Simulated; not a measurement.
Level of theory: DFT PBE, scalar-relativistic, plane waves, PAW. Settings: cutoff 420 eV, Γ-centred meshes spaced at most about 0.3 Å⁻¹, and about 0.25 Å⁻¹ or finer for metals (2π included), Gaussian smearing. No spin polarisation.

Each guess is relaxed in cell and atoms at zero pressure, on a coarse mesh first where it starts far from rest and then on a converged one. The steps can't lower the symmetry of the start, but it can rise. Energies are static (0 K, no zero-point motion).

Two unrelaxed guesses for HfBeS₃:

A.

```xyz
5
Lattice="4.4519 0.0000 0.0000 0.0000 4.4519 0.0000 0.0000 0.0000 4.4519" Properties=species:S:1:pos:R:3 pbc="T T T"
Hf    0.0000    0.0000    0.0000
Be    2.2259    2.2259    2.2259
S     2.2259    0.0000    0.0000
S     0.0000    2.2259    0.0000
S     0.0000    0.0000    2.2259
```

B.

```xyz
5
Lattice="4.4530 0.0000 0.0000 0.0000 4.4530 0.0000 0.0000 0.0000 4.4530" Properties=species:S:1:pos:R:3 pbc="T T T"
Hf    0.0000    0.0000    0.0000
Be    2.2265    2.2265    2.2265
S     0.0000    2.2265    2.2265
S     2.2265    2.2265    0.0000
S     2.2265    0.0000    2.2265
```

**Question.** Do they relax into the same structure? If not, which is lower?

**Answer.** No. B ends lower, by 252 meV/atom. A: Pm-3m at 17.6 Å³/atom → Pm-3m (cubic perovskite type) at 23.8 Å³/atom; B: Pm-3m at 17.7 Å³/atom → Pm-3m (cubic perovskite type) at 16.0 Å³/atom. Counting S atoms around Be and Hf (those within 1.25 times the shortest such distance or 1.15 times the sum of covalent radii; the shortest distance is added where it is long for a bond), the end of A has Hf 6, Be 12 from 3.5 Å and the end of B has Hf 12, Be 6. End of A. Conventional cell: a = 4.921 Å. Hf has 6 S at 2.46 Å; Be has 12 S at 3.48 Å (long contacts); S is surrounded by 2 Hf at 2.46 Å, 4 Be at 3.48 Å and 8 S at 3.48 Å. End of B. Conventional cell: a = 4.311 Å. Hf is surrounded by 12 S at 3.05 Å; Be is surrounded by 6 S at 2.16 Å; around S lie 2 Be at 2.16 Å, 4 Hf at 3.05 Å and 8 S at 3.05 Å.

Ends held by symmetry can be saddle points. Spin–orbit coupling, which can matter for Hf, is left out.
